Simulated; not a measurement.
The elements of this relaxed trial crystal are hidden behind letters.

```
lattice vectors (Å)
   6.2005    0.0000    0.0000
   0.0000    6.2005    0.0000
   0.0000    0.0000    6.2005
fractional positions
X 0.0000 0.0000 0.0000
Z 0.5000 0.0000 0.0000
Z 0.0000 0.0000 0.5000
Z 0.0000 0.5000 0.0000
Q 0.2035 0.2035 0.2035
Q 0.7965 0.7965 0.2035
Q 0.7965 0.2035 0.7965
Q 0.2035 0.7965 0.7965
```

The calculation used DFT PBE, scalar-relativistic, plane waves, PAW. Plane waves to 420 eV, a 6×6×6 mesh through Γ for the 8-atom cell and 0.02 eV Gaussian smearing; no spin polarisation.

```
Space group                              : P-43m (No. 215)
Conventional cell                        : a = 6.201 Å
Volume per atom                          : 29.80 Å³
Density                                  : 3.31 g/cm³
Formation energy                         : −0.611 eV/atom
Gap on the 6×6×6 mesh of the 8-atom cell : 1.51 eV
```

Energies are uncorrected and count from the elements' standard states at the same level.

Problem. X is an s-block element of period 2, Z is a d-block element of period 5 and Q is a p-block element of period 3. Which elements are they?

Solution. X = Be, Z = Cd, Q = S, so the formula is BeCd3S4. Density times volume gives a mean mass of 3.31 × 29.80/1.6605 = 59.4 u per atom, and this set has 59.3 u. Be is surrounded by 4 S at 2.19 Å and 6 Cd at 3.10 Å; around Cd lie 4 S at 2.56 Å and 2 Be at 3.10 Å; around S lie 1 Be at 2.19 Å and 3 Cd at 2.56 Å. Other sets within the hints have nearly the same mass, so mass alone doesn't settle it; this one was computed.

Kohn–Sham gaps at this level usually fall short of measured ones. Symmetry constrained the relaxation, so the result can be a saddle point. Another cell of the same search, in Pmn2_1, lies 124 meV/atom lower, so this cell isn't the stable form at this level.

Timing: 3 of the runs behind this (PBE cell relaxation; inputs of 8 to 16 atoms) took 13 s to 5.2 min of wall time each, on one thread of Intel Xeon Platinum 8259CL (Skylake/Cascade Lake). Launch command: `dft run input.yaml --threads 1 --pin off --max-ram 2560MiB --backend cpu --events-out ev --progress --plain --runs-dir out`. The hosts were shared with other jobs. The program was a development build.
